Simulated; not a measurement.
Al3InAs4 as one 8-atom ordering (P-43m) on the zincblende lattice, relaxed with r2SCAN: space group P-43m (No. 215), cubic; a = 5.780 Å in the conventional setting, 24.14 Å³ an atom. Al is surrounded by 4 As at 2.47 Å; As is surrounded by 3 Al at 2.47 Å and 1 In at 2.61 Å; In is surrounded by 4 As at 2.61 Å. The primitive cell holds 8 atoms in 193.10 Å³. Values at 0 K without nuclear motion; no magnetic order is allowed, and the phase may be a hypothetical one.

Computed values: Without spin-orbit coupling PBE's valence top is a threefold level at Γ and the gap is 1.359 eV; with it the level splits into four states above two, Δ₀ = 0.318 eV apart. HSE06 (4×4×4) gives a least gap of 2.18 eV, direct. r2SCAN's ε∞ is 9.00.

Question: If the centre of gravity stays and the conduction band doesn't move, what gap follows with spin-orbit coupling?

Answer: The fourfold level rises by Δ₀/3 = 0.106 eV and the twofold one falls by 2Δ₀/3, so E_g ≈ 1.359 − 0.106 = 1.253 eV. The PBE+SOC run gives 1.258 eV, +0.005 eV from the estimate.

Question: At what wavelength does absorption set in by HSE06, excitons left aside?

Answer: λ = 1239.84 eV nm/E: 569 nm for the least gap. The direct edge lies in the visible range.

Question: What refractive index and reflectivity at normal incidence follow, below the gap and above the phonons?

Answer: n = √9.00 = 3.000; R = ((n − 1)/(n + 1))² = (2.000/4.000)² = 25.0 % a face.

Only the levels marked +SOC include spin-orbit coupling.

The meshes of the hybrids are coarse, so their gaps aren't converged to the digits shown.

Cost: 6 timed runs behind this (inputs of 8 atoms) needed 7.9 s to 2.6 min of wall time each (median 21 s), on 4 threads of Intel Xeon Platinum 8259CL (Skylake/Cascade Lake). Among them: PBE band structure, 7.9 s; PBE relaxation, 8.8 s; r2SCAN relaxation, 20 s; HSE06 single point, 2.6 min. The times give a sense of scale, and aren't a controlled comparison. The hosts were shared, and the program was a development build.
